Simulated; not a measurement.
# Two states of TiSe

```yaml
crystal:
  lattice:
    - [0.00000, 5.90177, 5.90177]
    - [2.95088, 0.00000, 2.95088]
    - [2.95088, 2.95088, 0.00000]
  atoms:
    - { symbol: Ti, position: [0.00000, 0.00000, 0.00000] }
    - { symbol: Ti, position: [0.50000, 0.00000, 0.00000] }
    - { symbol: Se, position: [0.12500, 0.25000, 0.25000] }
    - { symbol: Se, position: [0.62500, 0.25000, 0.25000] }
```

Method: LDA; PAW, plane waves to 420 eV, 3×6×6 Γ-centred mesh, cold occupations (width 0.0295 eV), atoms fixed.

State A: Ti1 along (-0.58, 0.58, 0.58), Ti2 along (0.58, -0.58, -0.58) (spinors with spin-orbit coupling). State B: Ti1 along (-0.42, -0.14, 0.90), Ti2 along (-0.42, -0.14, 0.90) (spinors with spin-orbit coupling).

Task: Which state is lower, and how do they differ?

Result: State B is lower by 4.4 meV an atom at zero smearing. So small a gap isn't resolved on this mesh where a state is a metal.

```csv
state,free energy (meV/atom),largest moment in a small sphere (μB),net moment (μB/cell),gap on mesh (eV),pressure (GPa),largest force (eV/Å)
A,4.5,0.75,0.00,metal,-8.2,0.06
B,0.0,0.91,2.49,metal,-7.7,0.00
```

Origin: a known structure type with other elements, at an estimated volume, so it need not be a known compound. Caveats: the k mesh is coarse if the cell is a metal; the SCF threshold is loose for a stress.

Of two timed runs behind this (inputs of 4 atoms), the shorter took 3.7 min of wall time and the longer 5.6 min, on 2 threads (processor not recorded). The program was a development build.
